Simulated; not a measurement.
BeSe (checkerboard layer), DFT, PBE, PAW with the program's default frozen-core files, scalar-relativistic, on 2 threads of Intel(R) Xeon(R) Processor @ 2.70GHz (shared host).

Command: `dft run input.yaml --threads 2 --pin off --max-ram 4096MiB --backend cpu --events-out ev --progress --plain --runs-dir out`

```yaml
crystal:
  lattice:
    - [3.24, 0.0, 0.0]
    - [0.0, 3.24, 0.0]
    - [0.0, 0.0, 22.0]
  atoms:
    - { symbol: Be, position: [0.0, 0.0, 0.5] }
    - { symbol: Se, position: [0.5, 0.5, 0.5] }
  periodic: [true, true, false]
kpoints:
  mp_grid: { grid: [11, 11, 1] }
scf:
  occupations: { method: fermi_dirac, width: 0.03 }
hamiltonian:
  xc: pbe
  pseudopotentials: { kind: paw }
output:
  forces: true
  stress: true
relax:
  f_tol: 0.01
  max_steps: 60
  cell: {}
```

How large is the problem that the program sets up?

21 irreducible k-points, 5023 plane waves at Γ, 13 bands.

About how long does it take, and how much memory?

13 s of wall time for 19 SCF iterations over 3 geometries, with a peak of 0.5 GiB. Times on shared machines scatter by tens of per cent.
